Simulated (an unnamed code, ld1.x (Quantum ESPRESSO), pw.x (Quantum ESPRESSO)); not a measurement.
# Be (Z = 4): does the TM potential hold in the solid?

| Property | Result |
| --- | --- |
| Element | Be |
| Generator | ld1.x (Quantum ESPRESSO) 7.5 |
| Type | norm-conserving Troullier–Martins (Kleinman–Bylander form) |
| Functional | LDA (PW92) |
| Relativity | scalar-relativistic |
| Frozen core | [He] |
| Valence charge | 2 |
| Reference configuration | 2s2 2p0 |
| Partial waves | 2p (bound, empty): rc 5.02 bohr; 3d channel at -0.1 Ry: rc 4.40 bohr; 2s (bound): rc 1.95 bohr |
| Local potential | the s channel |
| Core correction | a·sin(br)/r model core inside 1.40 bohr |

Atomic tests: cutoffs needed: 10 Ry and 25 Ry (the cutoffs (Ry, on a coarse ladder) from which the occupation-weighted sum of valence levels, in a spherical-Bessel basis at the reference potential, stays within 10 and 1 mRy of its value at 400 Ry); ghost test: no extra level below or beside the all-electron valence levels (p, d, s, f tested) (spherical-Bessel basis up to 400 Ry, 20 bohr box); largest excitation error: -304 meV (all-electron minus pseudo) for 2s0 2p1, out of 5 test configurations.

Crystal test: bcc Be in pw.x 7.5, no spin, 18³ k-points, Fermi–Dirac smearing 0.01 Ry, cutoffs 50/200 Ry. The reference is all-electron LAPW (unnamed code) with the same functional, mesh and smearing; V0 and B0 come from Birch–Murnaghan fits to the pressures at five volumes. Errors are pseudo minus all-electron; Δ is the rms difference of the E(V) curves that follow from these fits, minima aligned, over ±6 % about the mean V0. Mesh and smearing are coarse, so the numbers serve the comparison and aren't converged zero-temperature values; the lattice is a test structure that the element need not adopt.

All-electron: a0 = 2.461 Å (V0 = 7.46 Å³/atom), B0 = 132.0 GPa.

Q: How far does the potential miss the all-electron equation of state?

A: converged, but broken (pressure over 100 GPa off). The pressure does not cross zero within the volumes sampled, so no fit is given. The largest radius (5.02 bohr) exceeds half the bond length (2.01 bohr), so the spheres overlap, which is one possible source of error among others. The pseudo pressure rises with volume over the whole range, a mechanical instability. A pressure error of this size marks a broken potential; the numbers have no physical meaning.

```csv
V (Å³/atom),P all-electron (GPa),P pseudo (GPa)
7.090,7.22,-135.44
7.276,3.34,-132.49
7.463,-0.13,-129.34
7.650,-3.25,-126.07
7.836,-6.04,-122.72
```

Q: At the middle volume, how do free energy and pressure move when the wave cutoff is lowered (ecutrho kept at four times it)?

A:

| cutoff (Ry) | shift of F (meV/atom) | shift of P (GPa) |
| --- | --- | --- |
| 22 | +7.6 | -0.09 |
| 30 | +1.8 | -0.15 |
| 40 | +0.1 | +0.01 |

The run at the middle volume (195 k-points, 5 iterations) took about 3.9 s on one core of a shared host (Intel(R) Xeon(R) 6975P-C, 192 threads, 378 GiB, load 103).
